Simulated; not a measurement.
# LaSe: a single-point run

Aim: a sound single-point run of LaSe. The structure is shown as the input types it.

Computed with an electronic-structure code (Kohn-Sham DFT, with the functional, basis and potentials that each input names (as first typed), unless a step's input says otherwise).

1 further run of the same task is left out (set aside as unsound or not needed).

### Step 1. The system as given

Symmetry: P1, No. 1, triclinic system. The conventional cell has a = 8.239 Å, b = 8.239 Å, c = 8.239 Å, α = 90.00°, β = 90.00°, γ = 90.00°. La (site symmetry 1) has 6 Se at 2.92 to 3.24 Å as nearest neighbours. Around La (site symmetry 1) lie 6 Se at 2.94 to 3.11 Å. La (site symmetry 1) has 3 Se at 2.87 to 3.19 Å as nearest neighbours. La (site symmetry 1) is surrounded by 5 Se at 2.88 to 3.18 Å. La (site symmetry 1) is surrounded by 5 Se at 2.97 to 3.11 Å. Around La (site symmetry 1) lie 6 Se at 2.95 to 3.16 Å. La (site symmetry 1) is surrounded by 6 Se at 3.07 to 3.28 Å. La (site symmetry 1) is surrounded by 5 Se at 2.82 to 3.20 Å. Only part of the 18 independent sites is listed.

As a file:

```xyz
18
Lattice="8.2388 0.0000 0.0000 0.0000 8.2388 0.0000 0.0000 0.0000 8.2388" Properties=species:S:1:pos:R:3 pbc="T T T"
La    0.7125    5.8508    0.9162
La    6.7905    3.9895    5.5748
La    2.2603    7.6028    4.1709
La    4.9030    6.0871    2.0886
La    2.6258    3.9075    5.5951
La    0.5871    1.9133    2.2558
La    4.8317    2.0022    2.2226
La    8.9865    0.6177    6.8820
La    4.9877    0.3932    6.6810
Se    2.6348    4.1668    2.6357
Se    7.0049    4.2022    2.6389
Se    4.6751    3.2028    7.6435
Se    0.5130    3.2771    7.7828
Se    0.5638    6.1023    5.9319
Se    2.7245   -0.0729    1.0673
Se    4.6646    6.0859    5.0344
Se    6.9478    1.0557    4.5482
Se    6.8630    8.1365    0.8097
```

### Step 2. Running it

File input.yaml:

```yaml
crystal:
  lattice:
    - [8.238793256, 0.0, 0.0]
    - [0.0, 8.238793256, 0.0]
    - [0.0, 0.0, 8.238793256]
  atoms:
    - { symbol: La, position: [0.0864778927, 0.7101552262, 0.1112038327] }
    - { symbol: La, position: [0.8242136702, 0.4842382351, 0.6766539363] }
    - { symbol: La, position: [0.2743456611, 0.9228046774, 0.5062510549] }
    - { symbol: La, position: [0.5951097762, 0.7388311152, 0.2535124287] }
    - { symbol: La, position: [0.3187094998, 0.4742772191, 0.6791219719] }
    - { symbol: La, position: [0.0712649622, 0.2322316385, 0.2738072116] }
    - { symbol: La, position: [0.5864625079, 0.2430259786, 0.2697702916] }
    - { symbol: La, position: [1.0907593105, 0.0749735543, 0.8353128851] }
    - { symbol: La, position: [0.6053970687, 0.0477226595, 0.8109212017] }
    - { symbol: Se, position: [0.3198003331, 0.50575396, 0.3199131996] }
    - { symbol: Se, position: [0.8502340397, 0.510045774, 0.3202964924] }
    - { symbol: Se, position: [0.5674445322, 0.3887489111, 0.9277451895] }
    - { symbol: Se, position: [0.0622609742, 0.3977654954, 0.944654088] }
    - { symbol: Se, position: [0.0684317438, 0.7406776029, 0.719993366] }
    - { symbol: Se, position: [0.3306907534, -0.0088529993, 0.1295444586] }
    - { symbol: Se, position: [0.5661711012, 0.7386937714, 0.6110585525] }
    - { symbol: Se, position: [0.8433074096, 0.1281429524, 0.5520518157] }
    - { symbol: Se, position: [0.8330061349, 0.9875873742, 0.0982779517] }
basis:
  ecutwfc: 420
kpoints:
  mp_grid: { grid: [2, 2, 2] }
hamiltonian:
  xc: pbe
  hubbard: { sites: [{ species: La, l: f, u_eff: 20.0 }] }
scf:
  occupations: { method: gaussian, width: 0.05 }
  max_iter: 60
output:
  forces: true
  eigenvalues: true
  stress: true
```

The run is started by

```
> dft run input.yaml --threads 8 --pin off --max-ram 14336MiB --backend cpu --events-out ev --progress --plain --runs-dir out
```

What happens when this is run?

The program finished normally, with warnings (filled band counts differ across k points). That alone doesn't make the input a sound one.

In the input, hamiltonian.hubbard.sites is [{species: La, l: f, u_eff: 20.0}]. A U of this value distorts the shell's occupations and the levels near the Fermi energy.

The test: delete hamiltonian.hubbard.sites.

Time and hardware: of two timed runs behind this (inputs of 18 atoms), the shorter took 15 s of wall time and the longer 33 s, on 8 threads of Arm Neoverse V1. For example: PBE single point, 33 s. The hosts were shared, so the times are rough. The program was a development build.
